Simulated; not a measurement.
## ZrN, relaxed from a wurtzite start to space group P6_3/mmc (read at 0.02 Å)

Level of theory: DFT, PBE, scalar-relativistic, no spin polarisation; plane waves to 420 eV with PAW datasets, 12×12×6 k-mesh, Gaussian smearing of 0.05 eV; PAW files: the program's generated set soft_2.

```cif
data_structure
_symmetry_space_group_name_H-M 'P 1'
_symmetry_Int_Tables_number 1
_cell_length_a 3.7781
_cell_length_b 3.7781
_cell_length_c 4.5974
_cell_angle_alpha 90.000
_cell_angle_beta 90.000
_cell_angle_gamma 120.000
_cell_volume 56.83
loop_
_atom_site_label
_atom_site_type_symbol
_atom_site_fract_x
_atom_site_fract_y
_atom_site_fract_z
_atom_site_occupancy
Zr1 Zr 0.66667 0.33333 0.06260 1
Zr2 Zr 0.33333 0.66667 0.56260 1
N1 N 0.66667 0.33333 0.56260 1
N2 N 0.33333 0.66667 0.06260 1
```

The start was a prototype's sites filled with these elements. The Crystallography Open Database lists the compound in space group Fm-3m (rock salt), so this is a trial structure.

Cell and atoms are those of this level's equilibrium.

Path: Γ–M–K–Γ–A–L–H–A | L–M | H–K, with Γ = (0.000, 0.000, 0.000), M = (0.500, 0.000, 0.000), K = (0.333, 0.333, 0.000), A = (0.000, 0.000, 0.500), L = (0.500, 0.000, 0.500), H = (0.333, 0.333, 0.500) in reciprocal vectors of the calculation's cell.

Task: Is it a metal or an insulator, and if it has a gap, where are the band edges on this path?

Result: A metal: bands cross the Fermi level.

Levels between -4 and 4 eV from the Fermi level at the path's named points:
```tsv
point	below E_F (eV)	above E_F (eV)
Γ	-2.60 -0.39 -0.39 -0.12	2.06 2.93 2.93
M	-3.96 -3.47 -1.44 -0.23	0.17 2.26 2.56 3.41 4.00
K	-2.93 -2.68 -1.51	1.57 2.58 2.58 3.28 3.28
A		1.40 1.40 2.36 2.36 2.36 2.36
L		0.57 0.57 1.68 1.68 3.06 3.06 3.53 3.53
H	-0.66 -0.66	1.97 1.97 3.68 3.68 3.70 3.70
```

A formal count (Zr⁴⁺, N³⁻) leaves 1 electron a formula unit beyond the anions' closed shells. It goes into the bands above the anion p states, which fits the metal found.

Timing: the PBE single point behind this (4 atoms in its input) took 28 s on 2 threads of Arm Neoverse V2, with a peak memory of 0.45 GiB. The command was `dft run input.yaml --threads 2 --pin off --max-ram 2662MiB --backend cpu --events-out ev --progress --plain --runs-dir out`. The host was shared, and the program was a development build.
